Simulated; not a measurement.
CoP:

```
Co P
1.0
     2.73911    0.00000    0.00000
     0.00000    2.73911    0.00000
     0.00000    0.00000    2.96042
Co P
1 1
Direct
  0.00000 0.00000 0.00000
  0.50000 0.50000 0.50000
```

The cell was built by a generator and needn't be a form met in nature.

Base run:

```yaml
Program: an electronic-structure code
Functional: PBE
Potentials_or_basis: built-in PAW
Cutoff: "420 eV (not typed: the program's choice for these potentials)"
k_mesh: 10 × 10 × 9
Occupations: fermi-dirac, width 0.05 eV
Spin: collinear spin, ferromagnetic start
Starting_moments: "[3.5, 0.0] μB"
```

Its results: band gap on the k mesh none (metal or under the smearing width); pressure 0.0 GPa.

Question: After a change of settings the same cell gave: band gap on the k mesh none (metal or under the smearing width); pressure -1.2 GPa. Which change was it?
A. spin from collinear spin, ferromagnetic start to no spin polarisation
B. moments at the start from [3.5, 0.0] to [2.0, 0.0]
C. spin from collinear spin, ferromagnetic start to collinear spin, random start; moments at the start from [3.5, 0.0] to [0.2, 0.0]

Answer: A.

Caveats: a cell with one magnetic atom can't hold antiferromagnetic order, which such compounds often take (some runs).

Cost: 4 timed runs behind this (PBE single point; inputs of 2 atoms) needed 0.62 to 2.8 s of wall time each, on 2 threads of Intel Xeon 6975P-C (Granite Rapids). Launch command: `dft run input.yaml --threads 2 --pin off --max-ram 5632MiB --backend cpu --events-out ev --progress --plain --runs-dir out`. The hosts were shared, so the times are rough. The program was a development build.
